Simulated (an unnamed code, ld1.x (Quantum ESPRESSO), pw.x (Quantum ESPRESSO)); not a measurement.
From atom to crystal: TM potential for S (Z = 16)

* Element: S (Z = 16)
* Generator: ld1.x (Quantum ESPRESSO) 7.5
* Type: norm-conserving Troullier–Martins (Kleinman–Bylander form)
* Functional: PBE
* Relativity: scalar-relativistic
* Frozen core: [Ne]
* Valence charge: 6
* Reference configuration: 3s2 3p4
* Partial waves: 3s (bound): rc 1.55 bohr; 3d channel at 0.15 Ry: rc 1.70 bohr; 3p (bound): rc 1.80 bohr
* Local potential: the p channel
* Core correction: a·sin(br)/r model core inside 1.35 bohr

Crystal test: fcc S in pw.x 7.5, no spin, 14³ k-points, Fermi–Dirac smearing 0.01 Ry, cutoffs 70/280 Ry. The reference is all-electron LAPW (unnamed code) with the same functional, mesh and smearing; V0 and B0 come from Birch–Murnaghan fits to the pressures at five volumes. Errors are pseudo minus all-electron; Δ is the rms difference of the E(V) curves that follow from these fits, minima aligned, over ±6 % about the mean V0. Mesh and smearing are coarse, so the numbers serve the comparison and aren't converged zero-temperature values; the lattice is a test structure that the element need not adopt.

| V (Å³/atom) | P all-electron (GPa) | P pseudo (GPa) |
| --- | --- | --- |
| 15.144 | 4.26 | 4.21 |
| 15.542 | 1.94 | 1.89 |
| 15.941 | -0.09 | -0.14 |
| 16.340 | -1.87 | -1.92 |
| 16.738 | -3.42 | -3.47 |

All-electron: a0 = 3.994 Å (V0 = 15.92 Å³/atom), B0 = 76.3 GPa.

Pseudopotential: mean pressure error (GPa): -0.05; a0 (Å): 3.993; a0 error (%): -0.02; B0 error (%): +0.4; Δ (meV/atom): 0.2.

**Question.** At the middle volume, how do free energy and pressure move when the wave cutoff is lowered (ecutrho kept at four times it)?

**Answer.**

```csv
cutoff (Ry),shift of F (meV/atom),shift of P (GPa)
32,+153.3,-1.04
42,+74.3,-2.21
56,+6.8,-0.63
```

The run at the middle volume (104 k-points, 6 iterations) took about 20 s on one core of a shared host (Neoverse-N1, 64 threads, 498 GiB, load 14).
